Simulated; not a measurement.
**Ge started on a Ga site and Ge started on a Ga site, 5.91 Å apart on the ideal sites in spinel MgGa2O4, 56 atoms, charge 0**

These are results of DFT, PBEsol, PAW, plane waves, not measurements.

Command:

```sh
dft run in.yaml --threads 7 --pin off --max-ram 13300MiB --runs-dir r --events-out ev --progress --plain
```

The input less its lattice and atoms:

```yaml
crystal:
  symmetry: { detect: false }
kpoints:
  mp_grid: { grid: [1, 1, 1], shift: [0.25, 0.25, 0.25] }
hamiltonian:
  xc: pbesol
scf:
  occupations: { method: fermi_dirac, width: 0.01 }
relax:
  f_tol: 0.03
  max_steps: 80
  escape_saddle: false
  adjacent_minimum: "off"
output:
  forces: true
  eigenvalues: true
  populations: true
```

Start:

```xyz
56
Lattice="8.3600 0.0000 0.0000 0.0000 8.3600 0.0000 0.0000 0.0000 8.3600" Properties=species:S:1:pos:R:3 pbc="T T T"
Mg    7.3191    3.1443    3.1323
Mg    3.1464    7.3054    3.1390
Mg    3.1250    3.1252    7.2862
Mg    1.0356    1.0745    1.0246
Mg    7.3228    7.3207    7.3342
Mg    5.2435    5.2620    1.0564
Mg    5.2656    1.0518    5.2155
Mg    1.0262    5.2230    5.1847
Ge    4.2143    0.0237    0.0226
Ge    4.1824    4.1639    4.1884
O     4.2839    0.0769    1.9796
O     6.2135    1.9757    2.0209
O     4.2282    1.9848    0.1064
O     6.1573    0.0959    0.0913
O     0.0870    4.2426    1.9876
O     1.9783    6.1874    1.9853
O     0.1158    6.1783    0.0708
O     2.0012    4.2650    0.0941
O     0.1109    0.0922    6.1809
O     1.9732    1.9967    6.1810
O     0.0834    2.0054    4.2375
O     1.9998    0.0943    4.2528
O     2.1853    2.2214    2.2016
O     4.0732    4.1069    2.1829
O     4.0580    2.2071    4.0701
O     2.1790    4.0949    4.1085
O     4.3143    4.2462    6.1875
O     6.1408    6.1604    6.1820
O     4.3037    6.1552    4.2561
O     6.1415    4.2387    4.2997
O     6.3718    6.3792    2.1901
O     8.2871    8.2497    2.1624
O     8.2692    6.3856    4.0930
O     6.3750    8.2783    4.1017
O     6.3535    2.1635    6.3657
O     8.2946    4.0791    6.3827
O     8.2659    2.1677    8.2773
O     6.3643    4.0831    8.2913
O     2.1835    6.3349    6.3861
O     4.0863    8.2819    6.3650
O     4.0738    6.3478    8.2644
O     2.1860    8.2286    8.2764
Ga    6.2916    2.1030    0.0069
Ga    6.2673    0.0031    2.0755
Ga    0.0293    4.1934    8.3384
Ga    2.0708    6.2631    8.3342
Ga    0.0168    0.0346    4.1859
Ga    2.0813    2.0823    4.1780
Ga    2.1152    4.1854    2.1022
Ga    4.1526    2.0955    2.0705
Ga    6.2840    6.2809    4.1823
Ga    2.0469    8.3292    6.2837
Ga    6.2917    4.1755    6.2865
Ga    8.3322    6.2673    2.1097
Ga    8.3462    2.1015    6.2458
Ga    4.1844    6.2289    6.2679
```

Steps:

| step | energy less the first (eV) | largest force component (eV/Å) |
| --- | --- | --- |
| start | 0.000 | 0.973 |
| 1 | -0.289 | 0.614 |
| 2 | -0.486 | 0.132 |
| 3 | -0.492 | 0.040 |
| 4 | -0.493 | 0.003 |

A structure on the way, about -0.29 eV from the start:

```xyz
56
Lattice="8.3600 0.0000 0.0000 0.0000 8.3600 0.0000 0.0000 0.0000 8.3600" Properties=species:S:1:pos:R:3 pbc="T T T"
Mg    7.3248    3.1274    3.1190
Mg    3.1323    7.3109    3.1388
Mg    3.1260    3.1257    7.3011
Mg    1.0310    1.0672    1.0362
Mg    7.3234    7.3232    7.3261
Mg    5.2465    5.2430    1.0513
Mg    5.2634    1.0515    5.2264
Mg    1.0337    5.2223    5.2026
Ge    4.1933    0.0090    0.0048
Ge    4.1921    4.1694    4.1866
O     4.2802    0.0726    1.9689
O     6.1868    1.9766    2.0069
O     4.2491    1.9718    0.1052
O     6.1457    0.0941    0.0913
O     0.0842    4.2605    1.9919
O     1.9918    6.1738    1.9948
O     0.1008    6.1741    0.0722
O     1.9983    4.2657    0.0907
O     0.1054    0.0907    6.1700
O     1.9873    2.0003    6.1762
O     0.0851    1.9919    4.2529
O     1.9894    0.0920    4.2585
O     2.1868    2.2067    2.1973
O     4.0771    4.1032    2.1907
O     4.0737    2.2081    4.0848
O     2.1922    4.0951    4.1044
O     4.2904    4.2579    6.1802
O     6.1520    6.1724    6.1821
O     4.2885    6.1605    4.2632
O     6.1573    4.2463    4.2800
O     6.3755    6.3705    2.1879
O     8.2783    8.2505    2.1628
O     8.2643    6.3626    4.0917
O     6.3689    8.2766    4.1028
O     6.3664    2.1769    6.3691
O     8.2777    4.0800    6.3776
O     8.2733    2.1701    8.2711
O     6.3675    4.0843    8.2761
O     2.1908    6.3496    6.3800
O     4.0831    8.2889    6.3687
O     4.0807    6.3527    8.2769
O     2.1800    8.2456    8.2728
Ga    6.3066    2.1108    0.0066
Ga    6.2765    0.0037    2.0904
Ga    0.0253    4.1886    8.3469
Ga    2.0682    6.2643    8.3459
Ga    0.0064    0.0141    4.1737
Ga    2.0823    2.0756    4.1790
Ga    2.1000    4.1818    2.0892
Ga    4.1552    2.0928    2.0786
Ga    6.2811    6.2898    4.1853
Ga    2.0538    8.3428    6.2766
Ga    6.2818    4.1856    6.2812
Ga    8.3512    6.2707    2.1027
Ga    0.0003    2.0988    6.2553
Ga    4.1872    6.2516    6.2801
```

End:

```
Mg Ge O Ga
1.0
     8.35997    0.00000    0.00000
     0.00000    8.35997    0.00000
     0.00000    0.00000    8.35997
Mg Ge O Ga
8 2 32 14
Direct
  0.87451 0.37344 0.37361
  0.37321 0.87358 0.37377
  0.37320 0.37359 0.87376
  0.12571 0.12623 0.12640
  0.87451 0.87344 0.87362
  0.62702 0.62609 0.12626
  0.62702 0.12609 0.62625
  0.12572 0.62624 0.62641
  0.50011 0.99984 0.00000
  0.50012 0.49983 0.50001
  0.50908 0.00885 0.23307
  0.73670 0.23723 0.23740
  0.50909 0.23290 0.00902
  0.73266 0.00886 0.00903
  0.01085 0.51058 0.23920
  0.23879 0.73771 0.23788
  0.01086 0.73904 0.01075
  0.24040 0.51072 0.01089
  0.01086 0.01057 0.73921
  0.23880 0.23770 0.73788
  0.01085 0.23902 0.51075
  0.24040 0.01071 0.51089
  0.26350 0.26245 0.26262
  0.49112 0.49082 0.26693
  0.49112 0.26676 0.49098
  0.26753 0.49081 0.49099
  0.50911 0.50886 0.73310
  0.73672 0.73723 0.73740
  0.50911 0.73291 0.50904
  0.73268 0.50887 0.50904
  0.76142 0.76198 0.26214
  0.98936 0.98910 0.26081
  0.98938 0.76065 0.48927
  0.75983 0.98897 0.48913
  0.76142 0.26197 0.76215
  0.98938 0.48909 0.76082
  0.98936 0.26063 0.98928
  0.75983 0.48896 0.98914
  0.26351 0.76245 0.76263
  0.49113 0.99082 0.76694
  0.49114 0.76679 0.99100
  0.26757 0.99082 0.99099
  0.75242 0.25132 0.99985
  0.75242 0.99968 0.25149
  0.00011 0.49984 0.00001
  0.24780 0.74836 0.00017
  0.00011 0.99984 0.50001
  0.24778 0.24836 0.50017
  0.24779 0.50000 0.24854
  0.50010 0.24984 0.25001
  0.75244 0.75132 0.49985
  0.24780 0.00000 0.74853
  0.75244 0.49968 0.75150
  0.00011 0.74984 0.25001
  0.00011 0.24984 0.75001
  0.50012 0.74984 0.75001
```

The run converged.

Time: 33 s of wall time on 7 threads of a Neoverse-V2 processor, on a host shared with other runs; peak host memory 1.5 GiB.

How much energy did the relaxation gain, and which atom moved most?

0.49 eV in 4 steps, from a start with small random displacements; atom 27 (O) moved 0.08 Å, the median atom 0.03 Å (drift of the whole cell removed).

The one k point has no symmetry partners, which can distort the end along one axis.
